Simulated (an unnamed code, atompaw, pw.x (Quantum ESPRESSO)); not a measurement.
# Equation-of-state test of one PAW (atompaw) potential (Si)

Si, PAW, made with atompaw 4.2.0.5 (PBE, scalar-relativistic). Core [Ne], reference 3s2 3p2. Waves: 3s (bound): rc 2.75 bohr; 3s channel at 1.85 Ry: rc 1.45 bohr; 3p (bound): rc 2.75 bohr; 3p channel at 1.1 Ry: rc 2.75 bohr; 3d channel at 0.3 Ry: rc 2.75 bohr; 3d channel at 1.85 Ry: rc 2.30 bohr. Local part: vpsmatchnc scheme with l = 3 at 0 Ry, radius 1.95 bohr. Core correction: smooth core density matched at 1.40 bohr. Augmentation charge: sinc compensation charge, radius 2.00 bohr; PAW radius 2.75 bohr; waves and projectors: custom polynom vanderbiltortho.

Atomic tests: cutoffs needed: 6 Ry and 8 Ry (the cutoffs (Ry, on a coarse ladder) from which the occupation-weighted sum of valence levels, in a spherical-Bessel basis at the reference potential, stays within 10 and 1 mRy of its value at 400 Ry); ghost test: no extra level below or beside the all-electron valence levels (s, p, d, f tested) (spherical-Bessel basis up to 400 Ry, 20 bohr box); lowest eigenvalue of the overlap operator: 0.37 (s channel).

Crystal test: diamond Si in pw.x 7.5, no spin, 8³ k-points, Fermi–Dirac smearing 0.01 Ry, cutoffs 40/400 Ry. The reference is all-electron LAPW (unnamed code) with the same functional, mesh and smearing; V0 and B0 come from Birch–Murnaghan fits to the pressures at five volumes. Errors are pseudo minus all-electron; Δ is the rms difference of the E(V) curves that follow from these fits, minima aligned, over ±6 % about the mean V0. Mesh and smearing are coarse, so the numbers serve the comparison and aren't converged zero-temperature values; the lattice is a test structure that the element need not adopt.

```csv
V (Å³/atom),P all-electron (GPa),P pseudo (GPa)
19.440,5.01,5.10
19.951,2.31,2.39
20.463,-0.05,0.00
20.975,-2.12,-2.08
21.486,-3.93,-3.90
```

All-electron: a0 = 5.469 Å (V0 = 20.45 Å³/atom), B0 = 88.5 GPa.

Pseudopotential: mean pressure error (GPa): +0.06; a0 (Å): 5.470; a0 error (%): +0.02; B0 error (%): +0.5; Δ (meV/atom): 0.3. The largest radius (2.75 bohr) exceeds half the bond length (2.24 bohr), so the spheres overlap, which is one possible source of error among others.

Q: At the middle volume, how do free energy and pressure move when the wave cutoff is lowered (ecutrho held at 400 Ry)?

A:

```tsv
cutoff (Ry)	shift of F (meV/atom)	shift of P (GPa)
18	+3.3	-0.02
24	+1.2	-0.00
32	+0.2	-0.00
```

The run at the middle volume (29 k-points, 9 iterations) took about 11 s on one core of a shared host (Intel(R) Xeon(R) 6975P-C, 192 threads, 756 GiB, load 87).
